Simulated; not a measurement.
PaCl5: Cl-35 nuclear quadrupole resonance

Cell: an entry of the Crystallography Open Database (COD) whose atoms were relaxed with PBE, the cell held.

```cif
data_PaCl5
_symmetry_space_group_name_H-M 'C2/c'
_symmetry_Int_Tables_number 15
_cell_length_a 7.9700
_cell_length_b 11.3500
_cell_length_c 8.3600
_cell_angle_alpha 90.000
_cell_angle_beta 105.400
_cell_angle_gamma 90.000
loop_
_atom_site_label
_atom_site_type_symbol
_atom_site_symmetry_multiplicity
_atom_site_Wyckoff_symbol
_atom_site_fract_x
_atom_site_fract_y
_atom_site_fract_z
Pa Pa 4 e 0.5000 0.5731 0.2500
Cl3 Cl 4 e 0.5000 0.7936 0.2500
Cl5 Cl 8 f 0.3229 0.0664 0.3369
Cl9 Cl 8 f 0.4920 0.6311 0.5637
```

One atom of each set is listed; the run and its k-mesh use a cell of 12 atoms with edges of 6.93, 6.93, 8.36 Å.

Level of theory: DFT, PBE, plane waves and PAW, with spin–orbit coupling, 420 eV cutoff, Γ-centred 5×5×4 k-points, Fermi–Dirac smearing 0.02 eV.

Cl-35: I = 3/2, Q = -81.12 mb (year-2017 value). Static lattice, zero field.

Q: Predict the zero-field Cl-35 lines of each site.

A: For I = 3/2 there is one line, ν = (|C_Q|/2)(1 + η²/3)^½.

| site | atoms | V_zz (10²¹ V/m²) | C_Q (MHz) | η | line frequencies (MHz) |
| --- | --- | --- | --- | --- | --- |
| Cl3 | 2 | 3.22 | -6.31 | 0.04 | 3.16 |
| Cl5 | 4 | 3.10 | -6.08 | 0.41 | 3.12 |
| Cl9 | 4 | 6.15 | -12.1 | 0.62 | 6.40 |

Q: And for Cl-37 (I = 3/2, Q = -63.93 mb) on Cl9?

A: C_Q scales with Q to -9.50 MHz, with lines at 5.04 MHz.

At Cl3 and Cl5 V_zz points along its bond to Pa (within 4°) in each case. At Cl9 V_zz runs parallel to the line that joins its two neighbours (within 3°).

The run behind this (12 atoms in its input) needed 15 min on one thread of Arm Neoverse V2. Launch command: `dft run input.yaml --threads 1 --pin off --max-ram 3072MiB --backend cpu --events-out ev --progress --plain --runs-dir out`. The host was shared with other jobs. The program was a development build.
